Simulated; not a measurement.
## AlGaAs2 (zincblende [001] superlattice): the gap up the ladder of methods

Aim: the gap of AlGaAs2 (zincblende [001] superlattice) at several levels of theory on one structure, with the time that each takes.

Program: an electronic-structure code. Level of theory: density functionals, hybrids and G0W0, plane waves, PAW. Results are calculated unless marked as measured.

## (1) Starting point

The cell holds 24 atoms: 6 Ga, 12 As and 6 Al. Cell: a = 4.012 Å, b = 4.012 Å, c = 33.928 Å, α = 90.0°, β = 90.0°, γ = 90.0°. It derives from GaAs. Regions: GaAs, 12 atoms (6 Ga and 6 As); AlAs, 12 atoms (6 Al and 6 As). The structure's axis is c.

The structure was relaxed with PBEsol. The runs that relaxed it are not among those shown. The default PAW set here is soft_1. Its files were made with PBE; for other functionals the partial waves and projectors stay those of PBE.

## (2) PBEsol on the 6×6×2 mesh

Levels along a band path and on the mesh show where this functional puts the band edges.

This step: DFT, PBEsol, plane waves, PAW.

File input.yaml:

```yaml
crystal:
  lattice:
    - [4.0116911607, 0.0, 0.0]
    - [0.0, 4.0117021963, 0.0]
    - [0.0, 0.0, 33.9276930296]
  atoms:
    - { symbol: Ga, position: [0.0, 0.0, 0.0211515738] }
    - { symbol: As, position: [0.5, 0.0, 0.0626994558] }
    - { symbol: Ga, position: [0.5, 0.5, 0.1042317832] }
    - { symbol: As, position: [0.0, 0.5, 0.1457776209] }
    - { symbol: Ga, position: [0.0, 0.0, 0.1873287642] }
    - { symbol: As, position: [0.5, 0.0, 0.2288787693] }
    - { symbol: Ga, position: [0.5, 0.5, 0.2704285989] }
    - { symbol: As, position: [0.0, 0.5, 0.3119798488] }
    - { symbol: Ga, position: [0.0, 0.0, 0.3535255829] }
    - { symbol: As, position: [0.5, 0.0, 0.3950582825] }
    - { symbol: Ga, position: [0.5, 0.5, 0.4366063146] }
    - { symbol: As, position: [0.0, 0.5, 0.4783031048] }
    - { symbol: Al, position: [0.0, 0.0, 0.5199538592] }
    - { symbol: As, position: [0.5, 0.0, 0.561730503] }
    - { symbol: Al, position: [0.5, 0.5, 0.603517882] }
    - { symbol: As, position: [0.0, 0.5, 0.6453092282] }
    - { symbol: Al, position: [0.0, 0.0, 0.6870934764] }
    - { symbol: As, position: [0.5, 0.0, 0.7288794005] }
    - { symbol: Al, position: [0.5, 0.5, 0.7706651838] }
    - { symbol: As, position: [0.0, 0.5, 0.812449601] }
    - { symbol: Al, position: [0.0, 0.0, 0.8542407918] }
    - { symbol: As, position: [0.5, 0.0, 0.8960282068] }
    - { symbol: Al, position: [0.5, 0.5, 0.937804448] }
    - { symbol: As, position: [0.0, 0.5, 0.9794550753] }
kpoints:
  mp_grid: { grid: [6, 6, 2] }
  band_path:
    path:
      - [[0.0, 0.0, 0.0], [0.5, 0.0, 0.0], [0.5, 0.5, 0.0], [0.0, 0.5, 0.0], [0.0, 0.0, 0.0], [0.0, 0.0, 0.5], [0.5, 0.0, 0.5], [0.5, 0.5, 0.5], [0.0, 0.5, 0.5], [0.0, 0.0, 0.5]]
      - [[0.5, 0.0, 0.0], [0.5, 0.0, 0.5]]
      - [[0.0, 0.5, 0.0], [0.0, 0.5, 0.5]]
      - [[0.5, 0.5, 0.0], [0.5, 0.5, 0.5]]
    npoints: 10
hamiltonian:
  xc: pbesol
  pseudopotentials: { kind: paw, paw: { folder: "./paw" } }
scf:
  occupations: { method: fermi_dirac, width: 0.02 }
  n_extra_bands: 12
output:
  eigenvalues: true
  forces: true
  stress: true
  write_density: true
  write_potential: true
  elf: true
  volumetric_format: npy
```

Launch:

```sh
$ dft run input.yaml --threads 3 --pin off --max-ram 92160MiB --backend cuda --events-out ev --progress --plain --runs-dir out --devices 1 --max-vram 13GiB
```

Numbers of over 12 decimals in the logs are rounded to 6 here.

Log:

```text
Warning: the atoms were moved onto the symmetric positions of the space group found under crystal.symmetry.tolerance 1.0e-5 (fractional; no operation is sought that the atoms, as they stand in a round, miss by more than twice it, and no atom is moved by as much as it), and the run uses the moved positions. Before a round's move an operation carried an atom to 2.54e-5 Å from where it should land, the largest such dist [...]
Warning: <dir> the record states the generating functional pbe (its physics header spells it `PBE`), which answers neither for hamiltonian.xc's functional nor for the pbesol family's — results may be inconsistent (PPs are generated against a specific XC)
Warning: <dir> the record states the generating functional pbe (its physics header spells it `PBE`), which answers neither for hamiltonian.xc's functional nor for the pbesol family's — results may be inconsistent (PPs are generated against a specific XC)
Warning: <dir> the record states the generating functional pbe (its physics header spells it `PBE`), which answers neither for hamiltonian.xc's functional nor for the pbesol family's — results may be inconsistent (PPs are generated against a specific XC)
scf.n_extra_bands = 12 over 138 filled bands (N_el = 276.0): the run solves 150 bands
GPUs: using 1 of 1 available (devices: 1).
Engine: dft, x86_64-unknown-linux-gnu
Pseudopotentials: kind: paw
Pseudopotential: Ga, paw, valence charge 13, recommended cutoff 420 eV (normal), <dir>
Pseudopotential: As, paw, valence charge 15, recommended cutoff 420 eV (normal), <dir>
Pseudopotential: Al, paw, valence charge 3, recommended cutoff 420 eV (normal), <dir>
Functional definition: PBEsol
  exchange = pbesol_x
  correlation = pbesol_c
device memory: the entry about to start is reckoned to put 8.4 GiB on a device that reports 25.4 GiB free (of which the cap on the GPU budget leaves the run 13.0 GiB)
GPU FFT provider: cuFFT
GPU libraries: cuBLAS 13.8.2, cuFFT 12.4.0, cuSOLVER 12.3.4
Crystal: 24 atoms, lattice volume = 546.022 Å³
Basis set: ecut = 420 eV, 10617 PW (Γ), exchange–correlation on 54×54×480 points (8 copies of the dense FFT grid, shifted against one another)
Bands: 150, of which v1, the nominal top of the filled ones, is band 138 counted from 1 (137 counted from 0)
Symmetry: 8 space group operations
Space group: P-4m2 (ITA 115), of the structure as read, at distance tolerance 8.2e-5 Å
k-points: 20 of 72
Non-local potential: Ga, projectors of the file, l = 0: 2, l = 1: 2, l = 2: 3, l = 3: 1
Non-local potential: As, projectors of the file, l = 0: 2, l = 1: 2, l = 2: 3, l = 3: 1
Non-local potential: Al, projectors of the file, l = 0: 2, l = 1: 2, l = 2: 1
PAW form: soft (Blöchl's): semilocal exchange-correlation on the pseudo side does not see the compensation charge
PAW frozen core: Ga, regenerated for the run's functional, and the local potential with it (the file was generated under x = pbe(κ = 0.804, μ = 0.219515), c = pbe(β = 0.066725))
PAW frozen core: As, regenerated for the run's functional, and the local potential with it (the file was generated under x = pbe(κ = 0.804, μ = 0.219515), c = pbe(β = 0.066725))
PAW frozen core: Al, regenerated for the run's functional, and the local potential with it (the file was generated under x = pbe(κ = 0.804, μ = 0.219515), c = pbe(β = 0.066725))
PAW one-centre angular grid: Ga, 590 points (default); XC on 64 Gauss nodes
PAW one-centre angular grid: As, 590 points (default); XC on 64 Gauss nodes
PAW one-centre angular grid: Al, 110 points (default); XC on 64 Gauss nodes
Initial density: superposition of atomic densities (chi_scale 0.1, normalization cell, long waves 62 % of neutral atoms (reshape's long-wave potential 1.62 eV rms, cloud 2.41 Å wide))
Initial wavefunctions: pseudopotential atomic-orbital guess
GPU buffer pool allocated for 174960 grid points (all kernels)
[...]
SCF iter   2: F=—  HF=-83372.482799 eV  |F-HF|=—  |Δ(HF+E_count)|=    1.30e0  Δρ=2.27e-2  dr2=2.43e0  ethr=3.02e-3  ⟨swp⟩=2.0  Hψ=3810  notcnv=0  defer=107
SCF iter   3: F=—  HF=-83371.883573 eV  |F-HF|=—  |Δ(HF+E_count)|=   5.99e-1  Δρ=4.26e-3  dr2=1.06e-1  ethr=8.81e-4  ⟨swp⟩=3.3  Hψ=5288  notcnv=0  defer=119
SCF iter   4: F=—  HF=-83371.834760 eV  |F-HF|=—  |Δ(HF+E_count)|=   4.88e-2  Δρ=2.36e-3  dr2=2.14e-2  ethr=3.83e-5  ⟨swp⟩=3.4  Hψ=5578  notcnv=0  defer=120
SCF iter   5: F=—  HF=-83371.835868 eV  |F-HF|=—  |Δ(HF+E_count)|=   1.11e-3  Δρ=7.78e-4  dr2=3.70e-3  ethr=7.74e-6  ⟨swp⟩=2.0  Hψ=4594  notcnv=0  defer=123
SCF iter   6: F=—  HF=-83371.838772 eV  |F-HF|=—  |Δ(HF+E_count)|=   2.90e-3  Δρ=1.59e-4  dr2=2.24e-4  ethr=1.34e-6  ⟨swp⟩=2.0  Hψ=4994  notcnv=0  defer=123
SCF iter   7: F=—  HF=-83371.838083 eV  |F-HF|=—  |Δ(HF+E_count)|=   6.89e-4  Δρ=7.69e-5  dr2=2.64e-5  ethr=8.11e-8  ⟨swp⟩=2.0  Hψ=5137  notcnv=0  defer=123
SCF iter   8: F=—  HF=-83371.839109 eV  |F-HF|=—  |Δ(HF+E_count)|=   1.03e-3  Δρ=1.63e-5  dr2=2.50e-6  ethr=9.56e-9  ⟨swp⟩=2.0  Hψ=5009  notcnv=0  defer=123
SCF iter   9: F=—  HF=-83371.839111 eV  |F-HF|=—  |Δ(HF+E_count)|=   1.16e-6  Δρ=4.95e-6  dr2=2.54e-7  ethr=9.07e-10  ⟨swp⟩=2.0  Hψ=4437  notcnv=0  defer=123
SCF iter  10: F=-83371.839111 eV  HF=-83371.839111 eV  |F-HF|=1.96e-8  |Δ(HF+E_count)|=   1.00e-8  Δρ=2.24e-6  dr2=2.25e-8  ethr=3.62e-11  ⟨swp⟩=14.7  Hψ=26381  notcnv=0
SCF 1 converged in 10 iterations: F = -83371.839111 eV  dr2 = 2.25e-8
[...]
device memory: the entry about to start is reckoned to put 9.0 GiB on a device that reports 51.0 GiB free (of which the cap on the GPU budget leaves the run 13.0 GiB)
NSCF: frozen V_eff on 124 k-points
SCF converged after 10 iterations
Free energy (F): -83371.839111 eV
Harris-Foulkes:  -83371.839111 eV  (|F-HF|=1.96e-8)
Internal energy: -83371.839111 eV  (E = F + TS)
E sigma→0 (E₀):  -83371.839111 eV
Fermi energy:    7.419010 eV
--- Per-component energies (eV) ---
  E_band       = -3634.555836
  E_kinetic    = 1982.970276
  E_local      = -66447.232160  (includes V_loc(G=0)·N_el)
  E_nonlocal   = -5195.185668
  E_hartree    = 35623.137168
  E_xc         = -1441.234143
  E_vxc        = -1397.463704  (∫ρ·V_xc dr)
  E_paw        = -38107.497792  (= ΣΔE_a)
  E_vpaw       = -3823.914337  (= ΣTr[D̂ρ^β])
  E_aug_tail   = -0.001602  (compensation charges beyond the density's cutoff)
  E_ewald      = -9803.685061
  E_core_change = 16.889871  (= ΣΔE_core)
  E_smearing   = -0.000000  (= −TS)
  E_closure    = -0.000000  (closes the sum)
  Σ components = -83371.839111   (vs F -83371.839111, Δ=0.00e0)
--- Forces (eV/Å), atoms counted from 1 ---
  atom   1  Ga     0.00000000     0.00000000    -0.00036560
  atom   2  As    -0.00000000     0.00000000    -0.00053212
  atom   3  Ga     0.00000000     0.00000000     0.00022106
  atom   4  As    -0.00000000     0.00000000    -0.00006855
  atom   5  Ga    -0.00000000     0.00000000     0.00004248
  atom   6  As     0.00000000     0.00000000     0.00000000
  atom   7  Ga    -0.00000000     0.00000000    -0.00004248
  atom   8  As    -0.00000000     0.00000000     0.00006855
  atom   9  Ga     0.00000000     0.00000000    -0.00022106
  atom  10  As    -0.00000000     0.00000000     0.00053212
  atom  11  Ga     0.00000000     0.00000000     0.00036560
  atom  12  As    -0.00000000     0.00000000     0.00060312
  atom  13  Al     0.00000000     0.00000000    -0.00101444
  atom  14  As    -0.00000000     0.00000000     0.00074260
[...]
atom  20  As     0.00000000     0.00000000    -0.00012063
  atom  21  Al    -0.00000000     0.00000000     0.00029934
  atom  22  As     0.00000000     0.00000000    -0.00074260
  atom  23  Al    -0.00000000     0.00000000     0.00101444
  atom  24  As     0.00000000     0.00000000    -0.00060312
  max |Σ_I F_I| component: 3.79e-28 eV/Å
--- Stress (GPa, compression-positive) ---
        0.009338       0.000000       0.000000
        0.000000       0.009338       0.000000
        0.000000       0.000000       0.006246
  P = ⅓ Tr σ = 0.0083 GPa (0.083 kbar)
--- Band table (eV; the first three rows and the last of 20) ---
  k-point 0: bands = [... 134 lower, 6.5772, 6.8766, 6.9365, 6.9365, 7.8783, 8.0275, 8.2145, 8.4131, ... 8 higher]
  k-point 1: bands = [... 134 lower, 6.6553, 6.6701, 6.9244, 6.9244, 8.0140, 8.0419, 8.2485, 8.4228, ... 8 higher]
  k-point 2: bands = [... 134 lower, 6.5444, 6.5565, 6.5989, 6.8417, 8.5051, 8.6784, 8.7587, 8.7711, ... 8 higher]
  k-point 19: bands = [... 134 lower, 4.3629, 4.3669, 4.3742, 4.3794, 8.1337, 8.1621, 8.4571, 8.4593, ... 8 higher]
```

It took 40 s on 1 × NVIDIA H100 80GB HBM3 (shared by 6 runs) with 3 threads of AMD EPYC 7R13 (Zen 3), shared host; peak memory 1.7 GiB; 37 s of CPU time.

This step gave:

```yaml
pressure: 0.008308 GPa
filled_bands: 138
gap: 0.9418 eV
valence_top_at: Γ
conduction_bottom_at: Γ
least_direct_gap: 0.9418 eV
```

Over mesh and path the gap is 0.942 eV, direct, at k = Γ. The program's warnings for this run: pseudo functional mismatch; structure snapped to symmetry.

## (3) PBEsol+SOC on the 6×6×2 mesh

This run has two-component orbitals with spin-orbit coupling.

This step: DFT, PBEsol with spin-orbit coupling, plane waves, PAW.

Changes to input.yaml since step 2:

```diff
@@ -34,13 +34,20 @@
     path:
-      - [[0.0, 0.0, 0.0], [0.5, 0.0, 0.0], [0.5, 0.5, 0.0], [0.0, 0.5, 0.0], [0.0, 0.0, 0.0], [0.0, 0.0, 0.5], [0.5, 0.0, 0.5], [0.5, 0.5, 0.5], [0.0, 0.5, 0.5], [0.0, 0.0, 0.5]]
-      - [[0.5, 0.0, 0.0], [0.5, 0.0, 0.5]]
-      - [[0.0, 0.5, 0.0], [0.0, 0.5, 0.5]]
-      - [[0.5, 0.5, 0.0], [0.5, 0.5, 0.5]]
-    npoints: 10
+      - [0.0, 0.0, 0.0]
+      - [0.5, 0.0, 0.0]
+      - [0.5, 0.5, 0.0]
+      - [0.0, 0.5, 0.0]
+      - [0.0, 0.0, 0.5]
+      - [0.5, 0.0, 0.5]
+      - [0.5, 0.5, 0.5]
+      - [0.0, 0.5, 0.5]
+    npoints: 1
 hamiltonian:
   xc: pbesol
-  pseudopotentials: { kind: paw, paw: { folder: "./paw" } }
+  pseudopotentials: { kind: paw_fr, paw: { folder: "./paw" } }
 scf:
   occupations: { method: fermi_dirac, width: 0.02 }
-  n_extra_bands: 12
+  n_extra_bands: 24
+magnetization:
+  noncollinear: true
+  spin_orbit: true
 output:
@@ -49,5 +56 @@
   stress: true
-  write_density: true
-  write_potential: true
-  elf: true
-  volumetric_format: npy
```

Log:

```text
[...]
GPUs: using 1 of 1 available (devices: 1).
[...]
non-collinear run that drives no moment, with spin-orbit: no starting moment large enough to seed its density (crystal.atoms[].spin), no starting occupations that ask for one, no magnetisation constraint and no magnetic field, so the semilocal B_xc is pinned to zero
[...]
GPU FFT provider: cuFFT
GPU libraries: cuBLAS 13.8.2, cuFFT 12.4.0, cuSOLVER 12.3.4
Crystal: 24 atoms, lattice volume = 546.022 Å³
Basis set: ecut = 420 eV, 10617 PW (Γ), exchange–correlation on 54×54×480 points (8 copies of the dense FFT grid, shifted against one another)
Bands: 300, of which v1, the nominal top of the filled ones, is band 276 counted from 1 (275 counted from 0)
Symmetry: 8 space group operations + 8 with time reversal
[...]
k-points: 20 of 72
[...]
atom   8  As    -0.00000000     0.00000000     0.00008947
[...]
atom  21  Al     0.00000000     0.00000000     0.00029740
  atom  22  As    -0.00000000     0.00000000    -0.00075234
  atom  23  Al     0.00000000     0.00000000     0.00103328
  atom  24  As     0.00000000     0.00000000    -0.00017935
  max |Σ_I F_I| component: 1.08e-19 eV/Å
--- Stress (GPa, compression-positive) ---
        0.004063       0.000000       0.000000
        0.000000       0.004063       0.000000
        0.000000       0.000000       0.001867
  P = ⅓ Tr σ = 0.0033 GPa (0.033 kbar)
--- Band table (eV; the first three rows and the last of 20) ---
  k-point 0: bands = [... 272 lower, 6.9967, 6.9967, 7.0417, 7.0417, 7.8807, 7.8807, 8.0270, 8.0270, ... 20 higher]
  k-point 1: bands = [... 272 lower, 6.8941, 6.8941, 7.0286, 7.0286, 8.0134, 8.0134, 8.0461, 8.0461, ... 20 higher]
  k-point 2: bands = [... 272 lower, 6.6519, 6.6640, 6.8660, 6.8702, 8.4997, 8.5090, 8.6741, 8.6816, ... 20 higher]
  k-point 19: bands = [... 272 lower, 4.4264, 4.4264, 4.4284, 4.4284, 8.1328, 8.1328, 8.1613, 8.1613, ... 20 higher]
[key lines of the parts left out:]
SCF converged after 11 iterations
Magnetization: |M| = 0.0000 μB,  M = (+0.0000, +0.0000, +0.0000) μB
Free energy (F): -83373.750835 eV
Fermi energy:    7.466064 eV
```

Elapsed: 24 s, on 1 × NVIDIA H100 80GB HBM3 (shared by 6 runs) with 3 threads; peak memory 2 GiB.

Numbers from this step:

```
pressure             : 0.003331 GPa
gap                  : 0.8390 eV
valence top at       : Γ
conduction bottom at : Γ
least direct gap     : 0.8390 eV
```

Over mesh and listed points the gap is 0.839 eV, direct, at k = Γ. PBEsol+SOC against PBEsol: 0.839 − 0.942 = −0.103 eV, with the same mesh, set of files (read in its fully relativistic form for the spin-orbit run) and cutoff, and both edges at the same k points. The spin-orbit run sees mesh and listed points alone, so its gap is an upper bound: the coupling can move an edge off these points, the more so as this crystal has no centre of inversion, and the change over the zone, its sign included where it is small, is not known. The program's warnings for this run: pseudo functional mismatch; structure snapped to symmetry.

## (4) HSE06 on the 4×4×1 mesh

HSE06 mixes in a quarter of exact exchange at short range.

This step: DFT, HSE06, plane waves, PAW.

Changes to input.yaml since step 3:

```diff
@@ -31,3 +31,3 @@
 kpoints:
-  mp_grid: { grid: [6, 6, 2] }
+  mp_grid: { grid: [4, 4, 1] }
   band_path:
@@ -44,13 +44,12 @@
 hamiltonian:
-  xc: pbesol
-  pseudopotentials: { kind: paw_fr, paw: { folder: "./paw" } }
+  xc: hse06
+  pseudopotentials: { kind: paw, paw: { folder: "./paw" } }
 scf:
-  occupations: { method: fermi_dirac, width: 0.02 }
-  n_extra_bands: 24
-magnetization:
-  noncollinear: true
-  spin_orbit: true
+  occupations: { method: fixed }
+  n_extra_bands: 12
 output:
   eigenvalues: true
-  forces: true
-  stress: true
+  write_density: true
+  write_potential: true
+  elf: true
+  volumetric_format: npy
```

Log:

```text
[...]
GPUs: using 1 of 1 available (devices: 1).
[...]
davidson cushion auto → on  (no smearing: the cushion is to keep the highest requested band from converging to the state above it; pin scf.eigensolver.cushion to override)
[...]
GPU FFT provider: cuFFT
GPU libraries: cuBLAS 13.8.2, cuFFT 12.4.0, cuSOLVER 12.3.4
Crystal: 24 atoms, lattice volume = 546.022 Å³
Basis set: ecut = 420 eV, 10617 PW (Γ)
[...]
E sigma→0 (E₀):  -84227.257283 eV
Fermi energy:    6.634345 eV
[...]
--- Band table (eV; the first three rows and the last of 6) ---
  k-point 0: bands = [... 134 lower, 6.2532, 6.6037, 6.6343, 6.6343, 8.4294, 8.5472, 8.6475, 8.8450, ... 8 higher]
  k-point 1: bands = [... 134 lower, 5.9246, 6.0057, 6.1343, 6.3797, 9.1796, 9.2607, 9.2958, 9.4468, ... 8 higher]
  k-point 2: bands = [... 134 lower, 5.5098, 5.5153, 5.5200, 5.5211, 8.7336, 8.7554, 9.3549, 9.3715, ... 8 higher]
  k-point 5: bands = [... 134 lower, 3.9170, 3.9196, 3.9239, 3.9239, 8.5143, 8.5374, 9.0928, 9.1308, ... 8 higher]
[key lines of the parts left out:]
Free energy (F): -84227.257283 eV
```

Elapsed: 3.2 min, on 1 × NVIDIA H100 80GB HBM3 (shared by 6 runs) with 3 threads; peak memory 2.7 GiB; 6.5 min of CPU time.

This step gave:

```
gap                     : 1.795 eV
valence top at          : Γ
conduction bottom at    : Γ
least direct gap        : 1.795 eV
exact-exchange fraction : 0.25
```

Over mesh and listed points the gap is 1.795 eV, direct, at k = Γ. HSE06 against PBEsol: 1.795 − 0.942 = +0.853 eV. The runs also differ in mesh (6×6×2 and 4×4×1), so how much of this comes from the functional alone is not known. The program's warnings for this run: metallic iterate; structure snapped to symmetry.

(Part 1 of 2 ends here.)

[Paths, hosts, dates, memory and timing lines, banners, echoed tables and standing remarks are left out of the program output.]

[Logs are printed without paths, hosts, clocks, repeated set-up lines and the standing remarks that a program may print on its own settings, such as how far it seeks lower states.]

[Runs of the session that timed out or met a known fault of the program may be left out.]

[Cells called generated may have been cut or substituted from an entry of the Crystallography Open Database or the Materials Project.]

[Hosts, paths, dates, database ids (printed as entryN), source tags and the programs' standing remarks are cut or masked in the printed files.]

[Where an RPA ε∞ is given, it is that of the G0W0 mesh and is not shown converged in it. Names of k-points follow the symmetry that the program found, which can be lower than the space group named. Band edges on a path are those of the sampled points; other points can move an edge, and change direct to indirect where valleys lie close.]

[Hybrid gaps are those of their k-mesh and are not shown converged in it.]
